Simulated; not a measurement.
Input

```yaml
crystal:
  lattice:
    - [-2.9640134326, 3.3774361715, 1.344404289]
    - [3.3774361715, -2.9640134326, 1.344404289]
    - [1.9210102947, 1.9210102947, -0.5872197855]
  atoms:
    - { symbol: Pd, position: [0.007850003, 0.992149997, 0.0] }
    - { symbol: Pd, position: [0.742149997, 0.257850003, 0.5] }
hamiltonian:
  xc: blyp
  pseudopotentials:
    kind: paw
    paw:
      Pd: "pseudopotentials/Pd.paw"
basis:
  ecutwfc: 420
  fft_grid_basis: typed
kpoints:
  mp_grid: { grid: [13, 13, 13], shift: [0, 0, 0] }
magnetization:
  spin_polarized: false
scf:
  occupations: { method: fermi_dirac, width: 0.1 }
  lower_state_search: "off"
output:
  stress: true
```

Output

```
Engine: dft, x86_64-unknown-linux-gnu
Pseudopotentials: kind: paw
Pseudopotential: Pd, paw, valence charge 18, recommended cutoff 420 eV (normal) 
Functional definition: BLYP
  parameter beta = 0.0042
  parameter a = 0.04918
  parameter b = 0.132
  parameter c = 0.2533
  parameter d = 0.349
  exchange = b88_x(beta = beta)
  correlation = lyp_c(a = a, b = b, c = c, d = d)
Crystal: 2 atoms, lattice volume = 34.295 Å³
Basis set: ecut = 420 eV, 663 PW (Γ), exchange–correlation on 64×64×40 points (8 copies of the dense FFT grid, shifted against one another)
Bands: 22, of which v1, the nominal top of the filled ones, is band 18 counted from 1 (17 counted from 0)
Symmetry: 4 space group operations
Space group: C2/c (ITA 15), of the structure as read, at distance tolerance 3.2e-5 Å
k-points: 595 of 2197
Non-local potential: Pd, projectors of the file, l = 0: 2, l = 1: 2, l = 2: 2, l = 3: 1
PAW form: soft (Blöchl's): semilocal exchange-correlation on the pseudo side does not see the compensation charge
PAW frozen core: Pd, regenerated for the run's functional, and the local potential with it (the file was generated under x = pbe(κ = 0.804, μ = 0.2195149727645171), c = pbe(β = 0.06672455060314922))
PAW one-centre angular grid: Pd, 590 points (default); XC on 64 Gauss nodes
Initial density: superposition of atomic densities (neutral atoms: chi_scale 0, normalization atom), corrected by the library's trained network
Initial wavefunctions: pseudopotential atomic-orbital guess
Functional: x = b88, c = lyp
SCF iter   1: F=—  HF=-13975.065683 eV  |F-HF|=—  |Δ(HF+E_count)|=         —  Δρ=1.33e-2  dr2=5.82e-2  ethr=1.77e-3  ⟨swp⟩=5.0  Hψ=58495  notcnv=0
SCF iter   2: F=—  HF=-13975.055875 eV  |F-HF|=—  |Δ(HF+E_count)|=   9.81e-3  Δρ=5.98e-3  dr2=1.28e-2  ethr=1.62e-4  ⟨swp⟩=1.0  Hψ=17850  notcnv=0
SCF iter   3: F=—  HF=-13975.054210 eV  |F-HF|=—  |Δ(HF+E_count)|=   1.66e-3  Δρ=1.69e-3  dr2=1.06e-3  ethr=3.56e-5  ⟨swp⟩=2.3  Hψ=18625  notcnv=0
SCF iter   4: F=—  HF=-13975.054310 eV  |F-HF|=—  |Δ(HF+E_count)|=   9.93e-5  Δρ=3.85e-4  dr2=4.31e-5  ethr=2.94e-6  ⟨swp⟩=2.3  Hψ=17510  notcnv=0
SCF iter   5: F=—  HF=-13975.054339 eV  |F-HF|=—  |Δ(HF+E_count)|=   2.97e-5  Δρ=1.24e-4  dr2=5.13e-6  ethr=1.20e-7  ⟨swp⟩=2.2  Hψ=17274  notcnv=0
SCF iter   6: F=—  HF=-13975.054342 eV  |F-HF|=—  |Δ(HF+E_count)|=   2.22e-6  Δρ=3.41e-5  dr2=4.92e-7  ethr=1.43e-8  ⟨swp⟩=2.1  Hψ=17314  notcnv=0
SCF iter   7: F=-13975.054342 eV  HF=-13975.054342 eV  |F-HF|=1.84e-10  |Δ(HF+E_count)|=   1.63e-7  Δρ=7.57e-6  dr2=2.29e-8  ethr=2.78e-10  ⟨swp⟩=4.0  Hψ=43387  notcnv=0
SCF 1 converged in 7 iterations: F = -13975.054342 eV  dr2 = 2.29e-8
SCF converged after 7 iterations
Free energy (F): -13975.054342 eV
Harris-Foulkes:  -13975.054342 eV  (|F-HF|=1.84e-10)
Internal energy: -13974.940496 eV  (E = F + TS)
E sigma→0 (E₀):  -13974.997419 eV
Entropy (-TS):   -0.113845 eV (-56.923 meV/atom)
Fermi energy:    16.665035 eV
--- Per-component energies (eV) ---
  E_band       = -372.593011
  E_kinetic    = 1026.571226
  E_local      = -4001.479399  (includes V_loc(G=0)·N_el)
  E_nonlocal   = 432.281815
  E_hartree    = 1619.459742
  E_xc         = -330.595973
  E_vxc        = -413.852936  (∫ρ·V_xc dr)
  E_paw        = -7536.340412  (= ΣΔE_a)
  E_vpaw       = -655.036346  (= ΣTr[D̂ρ^β])
  E_aug_tail   = 0.000398  (compensation charges beyond the density's cutoff)
  E_ewald      = -5185.011549
  E_core_change = 0.173656  (= ΣΔE_core)
  E_smearing   = -0.113845  (= −TS)
  E_closure    = 0.000000  (closes the sum)
  Σ components = -13975.054342   (vs F -13975.054342, Δ=0.00e0)
--- Stress (GPa, compression-positive) ---
        0.002010      -0.009098       0.009831
       -0.009098       0.002010       0.009831
        0.009831       0.009831       0.080904
  P = ⅓ Tr σ = 0.0283 GPa (0.283 kbar)
```

Run time: the BLYP equation of state behind this (2 atoms in its input) took 9.1 s of wall time on 2 threads (processor not recorded). The program was a development build.
